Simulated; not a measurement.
GaP (wurtzite type), DFT, PBE, all-electron LAPW, scalar-relativistic, on 1 thread of Intel(R) Xeon(R) Platinum 8488C (Sapphire Rapids) (shared host).

Command: `dft run input.yaml --threads 1 --pin off --max-ram 3072MiB --backend cpu --events-out ev --progress --plain --runs-dir out`

```yaml
crystal:
  lattice:
    - [3.8007115163, 0.0, 0.0]
    - [-1.9003557581, 3.2915127256, 0.0]
    - [0.0, 0.0, 6.2700290496]
  atoms:
    - { symbol: Ga, position: [0.3333333333, 0.6666666667, 0.0012307127] }
    - { symbol: Ga, position: [0.6666666667, 0.3333333333, 0.5012307127] }
    - { symbol: P, position: [0.3333333333, 0.6666666667, 0.3747692873] }
    - { symbol: P, position: [0.6666666667, 0.3333333333, 0.8747692873] }
kpoints:
  mp_grid: { grid: [9, 9, 5] }
  band_path:
    path:
      - [0.0, 0.0, 0.0]
      - [0.5, 0.0, 0.0]
      - [0.3333333333, 0.3333333333, 0.0]
      - [0.0, 0.0, 0.0]
      - [0.0, 0.0, 0.5]
      - [0.5, 0.0, 0.5]
      - [0.3333333333, 0.3333333333, 0.5]
      - [0.0, 0.0, 0.5]
      - [0.5, 0.0, 0.5]
    npoints: 8
scf:
  occupations: { method: fermi_dirac, width: 0.08 }
hamiltonian:
  xc: pbe
  pseudopotentials: { kind: all_electron, lapw: { basis_error: 0.001 } }
output:
  forces: true
  stress: true
  eigenvalues: true
  populations: true
  dos: { projected: true, de: 0.2, e_range: [-14, 8] }
```

Problem. How large is the problem that the program sets up?

Solution. 36 irreducible k-points, 881 plane waves at Γ, 41 bands.

Problem. About how long does it take?

Solution. 63 s of wall time for 9 SCF iterations. Times on shared machines scatter by tens of per cent.
